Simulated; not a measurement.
Method: DFT PBE, scalar-relativistic, plane waves, PAW. All cells share a 420 eV cutoff and Γ-centred k meshes spaced at most about 0.3 Å⁻¹ (about 0.25 or finer for metals, 2π included). Spin is collinear in cells that carry moments; the others ran without spin or lost their moments.

Temperature and zero-point effects are left out.

**Question.** Order these relaxed structures of VSeS3 by energy, lowest first, with the energy over the lowest of them.
A.
(no moments)
```xyz
5
Lattice="4.5571 0.0000 0.0000 0.0000 4.5571 0.0000 0.0000 0.0000 4.5571" Properties=species:S:1:pos:R:3 pbc="T T T"
V     0.0000    0.0000    0.0000
Se    2.2785    2.2785    2.2785
S     2.2785    0.0000    0.0000
S     0.0000    2.2785    0.0000
S     0.0000    0.0000    2.2785
```

B.
(no moments)
```xyz
5
Lattice="4.6310 0.0000 0.0000 0.0000 4.6310 0.0000 0.0000 0.0000 5.9532" Properties=species:S:1:pos:R:3 pbc="T T T"
V     2.3155    2.3155    3.2468
Se    0.0000    0.0000    4.7696
S     2.3155    2.3155    1.2225
S     2.3155    0.0000    3.9567
S     0.0000    2.3155    3.9567
```

C.
(no moments)
```xyz
10
Lattice="6.3997 0.0000 0.0000 -3.1998 5.5423 0.0000 0.0000 0.0000 5.4313" Properties=species:S:1:pos:R:3 pbc="T T T"
V     0.0000    0.0000    0.0000
V     0.0000    0.0000    2.7156
Se    0.0000    3.6949    4.0735
Se    3.1998    1.8474    1.3578
S     0.0000    1.8770    1.3578
S     4.7742    0.9385    4.0735
S     1.5743    4.6038    1.3578
S     3.1998    3.6653    4.0735
S    -1.5744    4.6038    1.3578
S     1.6255    0.9385    4.0735
```

D.
(parallel moments up to 3.0 μB, with smaller opposite ones on S)
```xyz
5
Lattice="4.7339 0.0000 0.0000 0.0000 4.7339 0.0000 0.0000 0.0000 4.7339" Properties=species:S:1:pos:R:3 pbc="T T T"
V     2.3670    2.3670    2.3670
Se    0.0000    0.0000    0.0000
S     0.0000    2.3670    0.0000
S     0.0000    0.0000    2.3670
S     2.3670    0.0000    0.0000
```

**Answer.** B (0 meV/atom), C (248 meV/atom), A (349 meV/atom), D (945 meV/atom). Forms: B P4mm; C hexagonal perovskite (2H) type, P6_3/mmc; A cubic perovskite type, Pm-3m; D cubic perovskite type, Pm-3m. Counting S atoms around Se and V (those within 1.25 times the shortest such distance or 1.15 times the sum of covalent radii, 1.27 where that leaves under three; a plus sign parts nearer from farther groups; the shortest distance is added where it exceeds 1.18 times the sum of covalent radii): B has V 1+4, Se 4; C has V 6, Se 12 from 3.2 Å; A has V 6, Se 12 from 3.2 Å; D has V 12 from 3.3 Å, Se 6. All come from invented guesses.

No dispersion correction is applied, so the spacing and binding between layers, chains or molecules are poorly described (P4mm, P6_3/mmc), and this can change margins and order among such cells. In P4mm, Pm-3m at 18.9 Å³/atom an odd number of electrons in the primitive cell allows no gap without spin; a larger cell or a magnetic state could open one. No Hubbard U is applied to the 3d shell of V. Another magnetic order may lie lower. Cells relaxed within their symmetry can be saddle points. Some structure types and database cells were kept out of the candidates from the start, so a known form may be missing.
